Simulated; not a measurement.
BaZn: reading a single point

```
Zn Ba
1.0
     0.06921    3.06547    3.07357
     3.13004    0.04441    3.09836
     3.09503    3.05525    0.07942
Zn Ba
1 1
Cartesian
  3.0142 2.7955 2.9740
  5.9756 3.1989 3.1177
```

Method: r2SCAN, no spin polarisation; PAW, plane waves to 500 eV, 5×5×5 (shifted by 0.5, 0.5, 0.5 steps) mesh, fermi-dirac occupations (width 0.1 eV), atoms fixed.

- Formation energy: 0.60 eV an atom against the elements' usual phases (free molecules for gases, crystals otherwise, with no correction for O₂ or N₂), so at this geometry it isn't bound against them. Relaxing would lower it.
- Forces: The largest is on Zn1 (and as large on other atoms): 1.55 eV/Å, components (-0.24, 1.51, 0.24). It makes 164° with the line to a nearest neighbour, Ba2 at 2.66 Å, pointing away from it.
- Contacts: Zn–Ba at 2.66 Å: least valence density 0.31 e/Å³ and ELF 0.18 there. These are pseudo-fields; inside the PAW spheres they differ from the all-electron ones.
- Electronic structure: It is a metal, with about 1.5 states/eV a cell as the mean within 0.25 eV of the Fermi level.
- Stress: The pressure is 14.1 GPa (compression positive), so with the atoms held at these fractions the cell would first expand; the forces are large, so a full relaxation may end otherwise. The principal stresses 10.6, 12.3, 19.4 GPa differ, so its shape would change too.

Origin: a known structure type with other elements, at an estimated volume, so it need not be a known compound. Caveats: the k mesh is coarse if the cell is a metal; atoms or cell far from equilibrium.

The run behind this (2 atoms in its input) took 46 s (wall time) on one thread (processor not recorded). The program was a development build.
